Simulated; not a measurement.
Structure relaxation of Li₂Ge₂As

Method: DFT PBE, scalar-relativistic, plane waves, PAW. Cutoff 420 eV, Γ-centred k mesh, Gaussian smearing, no spin polarisation in the final step.

A relaxed cell is given with its space group left out.

```
CELL_PARAMETERS angstrom
3.50887 0.00000 0.00000
-1.75443 3.03877 0.00000
0.00000 0.00000 20.50453
ATOMIC_POSITIONS crystal
Li 0.66667 0.33333 0.32564
Li 0.33333 0.66667 0.82564
Li 0.66667 0.33333 0.17436
Li 0.33333 0.66667 0.67436
Ge 0.33333 0.66667 0.41848
Ge 0.66667 0.33333 0.91848
Ge 0.33333 0.66667 0.08152
Ge 0.66667 0.33333 0.58152
As 0.00000 0.00000 0.50000
As 0.00000 0.00000 0.00000
```

The zero of energy is the elements' standard structures at the same level; no fitted shifts are applied.

Problem. What space group does it have?

Solution. P6_3/mmc (No. 194). Conventional cell: a = 3.509 Å, c = 20.505 Å. Li is coordinated by 3 Ge at 2.78 Å, 1 Li at 3.10 Å and 6 Li at 3.51 Å (next As at 4.11 Å); around Ge lie 3 As at 2.63 Å and 3 Li at 2.78 Å; As is coordinated by 6 Ge at 2.63 Å.

Problem. How far does it lie from the elements in energy?

Solution. 0.06 eV/atom.

Problem. Is it a metal?

Solution. Yes, bands cross the Fermi level on the 12×12×2 mesh.

The final run used a 12×12×2 mesh on its 10-atom cell and 0.10 eV smearing. The k mesh leaves about 4 meV/atom of noise in metals. The cell came from a trial start, so Li₂Ge₂As may not exist in this structure.

Cost: 3 runs of about 4.2 core-minutes in all, on Arm Neoverse V1 (shared hosts).